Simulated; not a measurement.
**Convergence notes, G0W0 on ZnCdTe2 (ordering on zincblende)**

ZnCdTe2, ordered on the zincblende lattice (P-4m2) with 4 atoms a cell, relaxed with r2SCAN; one-shot G0W0 without spin-orbit coupling. Values at 0 K without nuclear motion; spin polarisation is off, and the phase may be a hypothetical one.

```
Zn Te Cd
1.0
     4.46400    0.00000    0.00000
     0.00000    4.46400    0.00000
     0.00000    0.00000    6.38205
Zn Te Cd
1 2 1
Direct
  0.00000 0.00000 0.00000
  0.00000 0.50000 0.22976
  0.50000 0.00000 0.77024
  0.50000 0.50000 0.50000
```

Gaps are read over the mesh points alone. G0W0 here is at a finite number of bands, screening cutoff and k mesh, not at the basis limit.
```csv
start,potentials,frequency model,mesh,empty bands,screening cutoff (eV),Kohn-Sham gap (eV),G0W0 gap (eV),rough cost
PBE,PAW,contour deformation,4×4×2,206,80,0.82,1.54,2.1 core-minutes
PBE,PAW,contour deformation,4×4×2,478,140,0.82,1.49,17 core-minutes
PBE,PAW,contour deformation,4×4×2,878,210,0.82,1.47,60 core-minutes
HSE06,PAW,contour deformation,4×4×2,478,140,1.76,2.06,25 core-minutes
```

G0W0 moves the gap on the mesh from 0.82 eV (PBE) to 1.47 eV (direct at Γ). Renormalisation factors Z lie between 0.71 and 0.76.

Raising bands and cutoff together moves the gap by -0.05 eV (80 to 140 eV), then -0.02 eV (140 to 210 eV); the last step is small, which bounds nothing strictly. Starting from HSE06 (1.76 eV against PBE's 0.82 eV) gives 2.06 eV, +0.57 eV from G0W0@PBE at the same screening cutoff. On these meshes the dielectric constant comes out too large, which adds an error that these runs don't bound.

With a shallow d shell on the cation, G0W0 converges slowly in bands and cutoff, so these values are in doubt.

Hardware for the timed runs behind this: 2 threads of Arm Neoverse V2. The hosts were shared, and the program was a development build.
